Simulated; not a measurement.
The elements of this relaxed trial crystal are hidden behind letters.

```
lattice vectors (Å)
   6.5886    0.0000    0.0000
  -3.2943    5.7059    0.0000
   0.0000    0.0000    6.3516
fractional positions
X 0.0000 0.0000 0.0000
Z 0.5000 0.0000 0.5000
Z 0.0000 0.5000 0.5000
Z 0.5000 0.5000 0.5000
Q 0.0000 0.0000 0.5000
Q 0.3333 0.6667 0.0000
Q 0.6667 0.3333 0.0000
```

Method: DFT PBE, scalar-relativistic, plane waves, PAW. The final run on the 7-atom cell used 420 eV, a Γ-centred 6×6×6 mesh, 0.10 eV smearing and no spin polarisation.

| Quantity | Value |
| --- | --- |
| Space group | P6/mmm (No. 191) |
| Conventional cell | a = 6.589 Å, c = 6.352 Å |
| Volume per atom | 34.11 Å³ |
| Density | 6.93 g/cm³ |
| Energy over the elements | +0.10 eV/atom |
| Gap on the 6×6×6 mesh of the 7-atom cell | 0 eV (a metal) |

Energies are uncorrected and count from the elements' standard states at the same level.

Question: X is an s-block element of period 4, Z is a p-block element of period 6 and Q is a p-block element of period 5. Which elements are they?

Answer: X = K, Z = Tl, Q = In, so the formula is KTl3In3. Density times volume gives a mean mass of 6.93 × 34.11/1.6605 = 142.4 u per atom, and this set has 142.4 u. K is surrounded by 2 In at 3.18 Å and 6 In at 3.80 Å; Tl has 4 Tl at 3.29 Å, 2 In at 3.29 Å and 4 In at 3.70 Å; In on a site of symmetry 6/mmm is surrounded by 2 K at 3.18 Å and 6 Tl at 3.29 Å; 1 more site not described. Other sets within the hints have nearly the same mass, so mass alone doesn't settle it; this one was computed.

Spin–orbit coupling, which can matter for Tl, is left out. A structure relaxed within its symmetry needn't be a true minimum. Another cell of the same search, in Pm, lies 146 meV/atom lower, so this cell isn't the stable form at this level.

Cost: 3 of the runs behind this (PBE cell relaxation; inputs of 7 atoms) needed 12 s to 8.5 min of wall time each, on one thread of Intel Xeon 6975P-C (Granite Rapids). Launch command: `dft run input.yaml --threads 1 --pin off --max-ram 2560MiB --backend cpu --events-out ev --progress --plain --runs-dir out`. The hosts were shared with other jobs. The program was a development build.
